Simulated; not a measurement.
## Equation of state of rhodium, fcc

Computed with DFT, revPBE, plane waves (420 eV) with PAW, scalar-relativistic. The PAW files were generated under PBE, with cores re-solved for the functional.

The cell is scaled uniformly from the relaxed one, with fractional coordinates and shape fixed. Energies are extrapolated to zero smearing, pressures are those at the given smearing. Magnetic state: spin not included.

```json
{"V (Å³/atom)": "12.545", "E − E₀ (meV/atom)": "195.8", "P (GPa)": "42.90"}
{"V (Å³/atom)": "13.115", "E − E₀ (meV/atom)": "78.0", "P (GPa)": "24.94"}
{"V (Å³/atom)": "13.685", "E − E₀ (meV/atom)": "16.9", "P (GPa)": "10.92"}
{"V (Å³/atom)": "14.255", "E − E₀ (meV/atom)": "0.0", "P (GPa)": "-0.02"}
{"V (Å³/atom)": "14.826", "E − E₀ (meV/atom)": "17.6", "P (GPa)": "-8.53"}
{"V (Å³/atom)": "15.396", "E − E₀ (meV/atom)": "62.1", "P (GPa)": "-15.12"}
{"V (Å³/atom)": "15.966", "E − E₀ (meV/atom)": "127.2", "P (GPa)": "-20.19"}
```

Q: Fit a third-order Birch-Murnaghan equation.

A: V₀ = 14.23 Å³/atom, B₀ = 243 GPa, B₀′ = 5.2.

Time and hardware: 7 timed runs behind this (revPBE equation of state) took 1.7 to 1.9 s of wall time each (median 1.7 s), on 4 threads (processor not recorded). The program was a development build.
